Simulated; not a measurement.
## W, beta-Sn type: geometry optimisation

Level of theory: DFT, PBEsol, plane waves (420 eV) with PAW, scalar-relativistic. (PAW data from PBE, frozen cores regenerated.)

k-point mesh 13×13×9, Fermi-Dirac smearing 0.1 eV, no spin polarisation. Cell and atoms relax.

Starting structure:

```yaml
crystal:
  lattice:
    - [-2.4791836024, 2.4791836024, 1.3536342469]
    - [2.4791836024, -2.4791836024, 1.3536342469]
    - [2.4791836024, 2.4791836024, -1.3536342469]
  atoms:
    - { symbol: W, position: [0.0, 0.0, 0.0] }
    - { symbol: W, position: [0.75, 0.25, 0.5] }
hamiltonian:
  xc: pbesol
  pseudopotentials:
    kind: paw
    paw:
      W: "pseudopotentials/W.paw"
basis:
  ecutwfc: 420
  fft_grid_basis: typed
kpoints:
  mp_grid: { grid: [13, 13, 9], shift: [0, 0, 0] }
magnetization:
  spin_polarized: false
scf:
  occupations: { method: fermi_dirac, width: 0.1 }
relax:
  max_steps: 60
  f_tol: 0.01
  cell: {}
```

What cell does the relaxation end in?

Fddd with a = 2.668 Å, b = 5.339 Å, c = 8.992 Å; 16.01 Å³ per atom against 16.64 at the start (-3.8 %).

The cell has left the beta-Sn structure type; it ends in Fddd.

How much energy does the relaxation gain?

878.2 meV per atom.

The k-point mesh keeps fewer symmetry operations than the starting structure has, so the cell can leave it.

Timing: the PBEsol relaxation behind this (2 atoms in its input) took 1.7 min (wall time) on 2 threads (processor not recorded). The program was a development build.
